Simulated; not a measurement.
**Relaxing K2Li**

Computed with DFT PBE, scalar-relativistic, plane waves, PAW. Cutoff 420 eV, Γ-centred k mesh, Gaussian smearing, no spin polarisation in the final step.

The start puts K2Li on the 3R molybdenite structure type (R3m, No. 160), with Li in place of Mo, K in place of S, at a guessed volume.

```xyz
3
Lattice="1.8117 1.0460 7.0145 -1.8117 1.0460 7.0145 0.0000 -2.0919 7.0145" Properties=species:S:1:pos:R:3 pbc="T T T"
K     0.0000    0.0000   15.7489
K     0.0000    0.0000   12.3083
Li    0.0000    0.0000    0.0000
```

Steps on the 6×6×6 mesh (3 atoms). 12 of 12 steps are shown, and the free energy counts from the last. Trial steps that were taken back and renewals of the plane-wave basis can be among the rows.

| step | ΔF (meV/atom) | V (Å³/atom) | P (GPa) | largest force component (eV/Å) |
| --- | --- | --- | --- | --- |
| 1 | 862.6 | 26.58 | 13.06 | 1.677 |
| 2 | 483.1 | 29.92 | 8.55 | 0.714 |
| 3 | 305.1 | 33.23 | 5.92 | 0.434 |
| 4 | 182.5 | 36.63 | 3.91 | 0.187 |
| 5 | 104.7 | 40.30 | 2.38 | 0.076 |
| 6 | 59.9 | 44.20 | 1.12 | 0.022 |
| 7 | 45.1 | 48.36 | 0.00 | 0.000 |
| 8 | 18.1 | 48.36 | 0.76 | 0.002 |
| 9 | 6.1 | 51.49 | 0.36 | 0.008 |
| 10 | 0.6 | 54.30 | 0.07 | 0.006 |
| 11 | 0.1 | 55.22 | -0.02 | 0.005 |
| 12 | 0.0 | 55.22 | -0.02 | 0.005 |

A final relaxation ran on a 12×12×12 mesh. The relaxed crystal, R3m (No. 160):

Space group R3m:H (No. 160). a = 4.349 Å, b = 4.349 Å, c = 30.248 Å, α = 90.00°, β = 90.00°, γ = 120.00°
```json
{"atom": "K", "site": "3a", "symmetry": "3m", "x": "0.0000", "y": "0.0000", "z": "0.2338"}
{"atom": "K", "site": "3a", "symmetry": "3m", "x": "0.3333", "y": "0.6667", "z": "0.0995"}
{"atom": "Li", "site": "3a", "symmetry": "3m", "x": "0.0000", "y": "0.0000", "z": "0.0001"}
```

For K2Li, the volume per atom is 55.06 Å³ and the density is 0.86 g/cm³. The energy over the elements is 0.15 eV/atom. The gap on the 12×12×12 mesh is 0 eV (a metal).

The zero of energy is the elements' standard structures at the same level; no fitted shifts are applied.

The final run used a 12×12×12 mesh on its 3-atom cell and 0.10 eV smearing. The k mesh leaves about 4 meV/atom of noise in metals.

A structure relaxed within its symmetry needn't be a true minimum.

Cost: 3 runs of about 2.2 core-minutes in all, on Intel Xeon 6975P-C (Granite Rapids) (shared hosts).